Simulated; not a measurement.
Method: DFT PBE, scalar-relativistic, plane waves, PAW, and for the lanthanide a 4f-in-core norm-conserving potential. Cutoff 690 eV, Γ-centred meshes of about 0.25 Å⁻¹ or finer for metals and 0.3 Å⁻¹ for insulators (2π included), Gaussian smearing. No spin polarisation.

Relaxed structures of TbGe₅, with energies over the first row. Coordination counts Ge atoms around Tb (those within 1.25 times the shortest such distance or 1.15 times the sum of covalent radii, 1.27 where that leaves under three; a plus sign parts nearer from farther groups).

```tsv
#	form	sites	V (Å³/atom)	coordination	ΔE (meV/atom)
1	P6/mmm	Tb 1b; Ge 4h, 1a	20.2	Tb 2+12	0
2	Cmmm	Tb 2a; Ge 4i, 2c, 4j	20.2	Tb 12	38
3	Cmmm	Tb 2a; Ge 8n, 2b	22.2	Tb 8	93
4	I4/mmm	Tb 2a; Ge 8f, 2b	22.6	Tb 8	98
5	CaCu5 type, P6/mmm	Tb 1a; Ge 2c, 3g	21.5	Tb 6+12	201
```

A further structure, relaxed alike:

```cif
data_structure
_symmetry_space_group_name_H-M 'P-62m'
_symmetry_Int_Tables_number 189
_cell_length_a 5.8436
_cell_length_b 5.8436
_cell_length_c 4.2087
_cell_angle_alpha 90.000
_cell_angle_beta 90.000
_cell_angle_gamma 120.000
_cell_volume 124.46
loop_
_atom_site_label
_atom_site_type_symbol
_atom_site_symmetry_multiplicity
_atom_site_Wyckoff_symbol
_atom_site_fract_x
_atom_site_fract_y
_atom_site_fract_z
_atom_site_occupancy
Tb1 Tb 1 b 0.00000 0.00000 0.50000 1
Ge1 Ge 2 d 0.33333 0.66667 0.50000 1
Ge2 Ge 3 f 0.00000 0.63161 0.00000 1
```

Q: Where does it fall in the ranking, and at what energy?

A: It falls between rows 4 and 5, 120 meV/atom above row 1, with space group P-62m (No. 189) and 20.7 Å³/atom. Counting Ge atoms around Tb, this cell has Tb 6+6 and row 1 has Tb 2+12. Tb is surrounded by 6 Ge at 3.01 Å and 6 Ge at 3.37 Å; Ge on a site of symmetry -6 is surrounded by 6 Ge at 2.80 Å, 3 Tb at 3.37 Å and 3 Ge at 3.37 Å; Ge on a site of symmetry m2m is surrounded by 4 Ge at 2.80 Å, 2 Tb at 3.01 Å and 4 Ge at 3.21 Å.

The k mesh leaves some 4 meV/atom of noise in the energy of each metallic cell. With atoms moved at random, row 1 (by 42 meV/atom) fell into a lower structure. Row 2, row 3, row 4, row 5 and the further cell had no clear such test and can be saddle points.

The lanthanide is trivalent by construction, without f bands, f moments or other valences.

Wall time of the runs, where recorded: PBE cell relaxation (6 runs, 6 atoms), 2.7 to 11 min each on one thread; PBE phonon run, 14 min on 3 threads. They ran on Intel Xeon at 2.5 GHz (Skylake/Cascade Lake). Launch command of the longest: `dft run input.yaml --threads 3 --pin off --max-ram 8448MiB --backend cpu --events-out ev --progress --plain --runs-dir out`. This isn't a like-for-like benchmark. The hosts were shared, so the times are rough. The program was a development build.
